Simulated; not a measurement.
An input for a plane-wave PAW code:

```yaml
crystal:
  lattice:
    - [-1.8819219969, 1.8450215656, 6.7997219088]
    - [1.8819219969, -1.8450215656, 6.7997219088]
    - [1.8819219969, 1.8450215656, -6.7997219088]
  atoms:
    - { symbol: Pb, position: [0.0, 0.0, 0.0] }
    - { symbol: Cl, position: [0.3799343622, 0.3799343622, 0.0] }
    - { symbol: Cl, position: [0.6200656378, 0.6200656378, 0.0] }
basis:
  ecutwfc: 420
  ecutrho_ratio: 4
kpoints:
  mp_grid: { grid: [14, 14, 14] }
hamiltonian:
  xc: pbe
scf:
  occupations: { method: gaussian, width: 0.05 }
output:
  forces: true
  stress: true
  eigenvalues: true
```

Launched as:
```sh
dft run input.yaml --threads 2 --pin off --max-ram 2662MiB --backend cpu --events-out ev --progress --plain --runs-dir out
```

This is a trial structure; measured cells of the compound in the Crystallography Open Database are in space group Pnma.

Q: Predict the main results.

A: Pressure -0.7 GPa, gap on the mesh 3.06 eV, largest force component 0.058 eV/Å (PBE, scalar-relativistic).

Output, machine lines left out:

```
Pseudopotentials: kind: paw
Pseudopotential: Pb, paw, valence charge 14, recommended cutoff 420 eV (normal), Pb.paw
Pseudopotential: Cl, paw, valence charge 7, recommended cutoff 420 eV (normal), Cl.paw
Crystal: 3 atoms, lattice volume = 94.440 Å³
Basis set: ecut = 420 eV, 1847 PW (Γ), FFT grids on a1+a3, a2+a3, a3, exchange–correlation on 50×54×100 points (8 copies of the dense FFT grid, shifted against one another)
Bands: 18, of which v1, the nominal top of the filled ones, is band 14 counted from 1 (13 counted from 0)
Symmetry: 8 space group operations
Space group: Immm (ITA 71), of the structure as read, at distance tolerance 4.6e-5 Å
k-points: 428 of 2744
Initial density: superposition of atomic densities (neutral atoms: chi_scale 0, normalization atom), corrected by the library's trained network
Initial wavefunctions: pseudopotential atomic-orbital guess
Functional: x = pbe(κ = 0.804, μ = 0.21951), c = pbe(β = 0.06672)
```

```
SCF iter   1: F=—  HF=-14068.414002 eV  |F-HF|=—  |Δ(HF+E_count)|=         —  Δρ=1.04e-3  dr2=1.93e-3
SCF iter   2: F=—  HF=-14068.412890 eV  |F-HF|=—  |Δ(HF+E_count)|=   1.11e-3  Δρ=5.91e-4  dr2=4.21e-4
SCF iter   3: F=—  HF=-14068.413082 eV  |F-HF|=—  |Δ(HF+E_count)|=   1.93e-4  Δρ=2.03e-4  dr2=7.31e-5
SCF iter   4: F=—  HF=-14068.413112 eV  |F-HF|=—  |Δ(HF+E_count)|=   2.95e-5  Δρ=5.74e-5  dr2=3.70e-6
SCF iter   5: F=—  HF=-14068.413116 eV  |F-HF|=—  |Δ(HF+E_count)|=   3.85e-6  Δρ=1.94e-5  dr2=5.58e-7
SCF iter   6: F=-14068.413116 eV  HF=-14068.413116 eV  |F-HF|=4.33e-8  |Δ(HF+E_count)|=   2.21e-7  Δρ=4.50e-6  dr2=2.04e-8
```

```
SCF 1 converged in 6 iterations: F = -14068.413116 eV  dr2 = 2.04e-8
SCF converged after 6 iterations
Free energy (F): -14068.413116 eV
E sigma→0 (E₀):  -14068.413116 eV
Fermi energy:    4.013115 eV
--- Per-component energies (eV) ---
  E_band       = -166.280585
  E_kinetic    = 605.725694
  E_local      = -2182.928876  (includes V_loc(G=0)·N_el)
  E_nonlocal   = 406.923599
  E_hartree    = 850.814850
  E_xc         = -434.696444
  E_vxc        = -375.643258  (∫ρ·V_xc dr)
  E_paw        = -11720.329663  (= ΣΔE_a)
  E_vpaw       = -321.987830  (= ΣTr[D̂ρ^β])
  E_aug_tail   = 0.000233  (compensation charges beyond the density's cutoff)
  E_ewald      = -1593.922510
  E_smearing   =  0.000000  (= −TS)
--- Forces (eV/Å), atoms counted from 1 ---
  atom   1  Pb     0.00000000     0.00000000     0.00000000
  atom   2  Cl     0.00000000     0.00000000     0.05777394
  atom   3  Cl     0.00000000     0.00000000    -0.05777394
--- Stress (GPa, compression-positive) ---
       -1.390624       0.000000       0.000000
        0.000000      -0.375684       0.000000
        0.000000       0.000000      -0.342935
  P = ⅓ Tr σ = -0.7031 GPa (-7.031 kbar)
```

Cost: 14 s on 2 threads of Arm Neoverse V2, on a shared host, peak memory 0.77 GiB.

Kohn–Sham gaps of semilocal functionals lie under measured ones, often by a third or more. No spin–orbit coupling, a notable omission for heavy elements. The structure is layered, and this functional has no dispersion term, so the layers' spacing is poorly fixed, often too long, and so is what hangs on it.
